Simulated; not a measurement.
# Li$_{3}$LuBi$_{2}$, a cell with some sites substituted

```
Li Lu Bi
1.0
     4.43706    0.01176   -0.01138
    -2.20835    3.83633   -0.02783
    -0.01805   -0.06141    7.15282
Li Lu Bi
3 1 2
Cartesian
  -0.0692 2.6358 4.4531
  2.3375 1.4063 2.5572
  -0.0053 0.0932 3.6981
  2.1097 3.5504 0.3380
  -0.1933 2.5818 1.7901
  2.2697 1.0683 5.4229
```

Single point with PBE, no spin polarisation. Cutoff 420 eV, PAW datasets, 5×5×3 (shifted by 0.5, 0, 0 steps) k mesh, fermi-dirac filling (width 0.1 eV).

Question: Where is the largest force?

Answer: The largest is on Lu4: 3.20 eV/Å, components (-0.65, 1.19, -2.90). It makes 140° with the line to a nearest neighbour, Bi5 at 2.75 Å, pointing away from it.

Question: What is the formation energy?

Answer: -0.40 eV an atom against the elements' usual phases (free molecules for gases, crystals otherwise, with no correction for O₂ or N₂), so it is bound against them; other compounds may still compete. Relaxing would lower it.

Question: Metal or insulator?

Answer: Counting bands on this mesh leaves a gap of 0.23 eV, but it is narrow, so a finer mesh and a narrower smearing would have to settle it.

Question: Describe some of the short contacts.

Answer: Li–Bi at 2.38 Å: least valence density 0.21 e/Å³ and ELF 0.10 there. Li–Li at 2.62 Å: least valence density 0.06 e/Å³ and ELF 0.07 there. Lu–Bi at 2.75 Å: least valence density 0.38 e/Å³ and ELF 0.30 there. Both are smooth PAW fields, read partly inside the augmentation spheres.

Origin: a cell with some sites substituted, so it need not be a known compound. Caveats: the k mesh is coarse if the cell is a metal; atoms or cell far from equilibrium; the gap is not wide against the smearing.

The run behind this (6 atoms in its input) took 29 s (wall time) on 2 threads (processor not recorded). The command was `dft run input.yaml --threads 2 --pin off --max-ram 2560MiB --backend cpu --events-out ev --progress --plain --runs-dir out`. The program was a development build.
